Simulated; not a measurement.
Level of theory: DFT PBE, scalar-relativistic, plane waves, PAW. Cutoff 420 eV, Γ-centred meshes of about 0.25 Å⁻¹ or finer for metals and 0.3 Å⁻¹ for insulators (2π included), Gaussian smearing. No spin polarisation.

Temperature and zero-point effects are left out.

Two relaxed structures of Al6O:

A. Space group P-3m1 (No. 164), trigonal, a = 2.854 Å, c = 14.415 Å. Al on its first site is surrounded by 12 Al at 2.82–2.85 Å; Al on its second site is surrounded by 3 O at 2.19 Å and 9 Al at 2.84–2.85 Å; around Al on its third site lie 12 Al at 2.82–2.85 Å; O is surrounded by 6 Al at 2.19 Å.

B. Space group I4/mmm (No. 139), tetragonal, a = 6.727 Å, c = 5.435 Å. Al on a site of symmetry m2m has 1 O at 1.98 Å and 8 Al at 2.77–2.83 Å; around Al on a site of symmetry -4m2 lie 10 Al at 2.72–2.77 Å; around O lie 4 Al at 1.98 Å.

Problem. Which would you expect to be lower, and how large is the difference?

Solution. They are level within the accuracy (under 1 meV/atom apart). A has space group P-3m1 (No. 164), 14.5 Å³/atom and no gap on its mesh; B has space group I4/mmm (No. 139), 17.6 Å³/atom and no gap. Counting Al atoms around O (those within 1.25 times the shortest such distance or 1.15 times the sum of covalent radii), A has O 6 and B has O 4. Both come from trial cells of a structure search, whose lowest cell (P3m1, 14.9 Å³/atom) lies 172 meV/atom below the lower of the two.

For metals, differences of a few meV/atom aren't resolved. Trial moments fell under 0.15 μB along the way in P-3m1 and I4/mmm; another start might hold them. Cells relaxed within their symmetry can be saddle points. Some structure types and database cells were kept out of the candidates from the start, so a known form may be missing.

Wall-clock times with 7 atoms in the input, where recorded: PBE single point (4 runs), 4.3 to 4.7 s each; PBE cell relaxation (3 runs), 15 to 29 s each. They ran on one thread of Intel Xeon 6975P-C (Granite Rapids). Launch command: `dft run input.yaml --threads 1 --pin off --max-ram 2560MiB --backend cpu --events-out ev --progress --plain --runs-dir out`. The times give a sense of scale, and aren't a controlled comparison. The hosts were shared, so the times are rough. The program was a development build.
